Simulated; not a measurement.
ThS2 in the cotunnite structure

**The experiment.** The Crystallography Open Database holds a cell as deposited of orthorhombic ThS2 (space group Pnma), temperature not stated (1984): axes, shortest first, 4.273, 7.267, 8.615 Å, 22.29 Å³/atom.

Method: PBE, scalar-relativistic; no spin polarisation; PAW, 420 eV, Γ-centred 4×6×4 mesh, 0.05 eV Gaussian smearing. The datasets are the program's generated set soft_2.

```
CELL_PARAMETERS angstrom
7.27981 0.00000 0.00000
0.00000 4.29957 0.00000
0.00000 0.00000 8.64994
ATOMIC_POSITIONS crystal
Th 0.74976 0.25000 0.61713
Th 0.24976 0.25000 0.88287
Th 0.25024 0.75000 0.38287
Th 0.75024 0.75000 0.11713
S 0.63942 0.25000 0.92915
S 0.13942 0.25000 0.57085
S 0.36058 0.75000 0.07085
S 0.86058 0.75000 0.42915
S 0.52747 0.25000 0.33514
S 0.02747 0.25000 0.16486
S 0.47253 0.75000 0.66486
S 0.97253 0.75000 0.83514
```

The start was a prototype's sites filled with these elements; the Crystallography Open Database holds the compound in this structure.

The geometry was relaxed with PBE and stays fixed; the gap of the first row includes a band path, the others are on their meshes. A negative pressure means that the level wants a smaller cell.

```csv
level,k-mesh,gap (eV),P (GPa),f electrons (Löwdin),rough cost (core-min)
PBE,4×6×4,1.04,0.0,0.69,–
PBEsol,4×6×4,0.93,-3.9,0.69,0.8
r²SCAN,"4×6×4, 500 eV",1.40,0.3,0.65,1.5
LDA,4×6×4,0.90,-5.7,0.70,0.8
```

(1) Give the gap and the pressure for PBE with spin–orbit coupling (4×6×4).

Answer:

(1) Gap 0.97 eV, pressure -0.1 GPa; cost of the order of 7 core-minutes.

**Reading the ladder.**

To first order a pressure P at this geometry moves the equilibrium volume by ΔV/V ≈ P/B0, with B0 = 88 GPa from PBE's equation of state: r²SCAN 0.29/88.1 = +0.3 %, about 22.6 Å³/atom; PBEsol −3.86/88.1 = −4.4 %, about 21.6 Å³/atom; LDA −5.68/88.1 = −6.4 %, about 21.1 Å³/atom (from 22.56). These are estimates, not relaxations, and those over 6 % overshoot where the cell shrinks, since it stiffens.

The database's cell has 22.29 Å³/atom; among these estimates PBE comes closest, with r²SCAN about as close.

The pressures rise from LDA over PBEsol to PBE. The gradient terms favour an uneven density and so weaken the binding; PBEsol's are smaller than PBE's, and LDA has none.

Spin–orbit coupling narrows the gap on the mesh by 0.07 eV: it mixes and splits the levels near the band edges, and the outer parts move into the gap.

**Against experiment.** PBE gives 4.300, 7.280, 8.650 Å and 22.56 Å³/atom, +1.2 % in volume (+0.4 % in length) from the database's cell. PBE usually overestimates volumes by a few per cent.

Kohn–Sham gaps of semilocal functionals lie under measured ones, often by a third or more.

Pressures are a third of the stress tensor's trace; costs are rough, on shared cores.
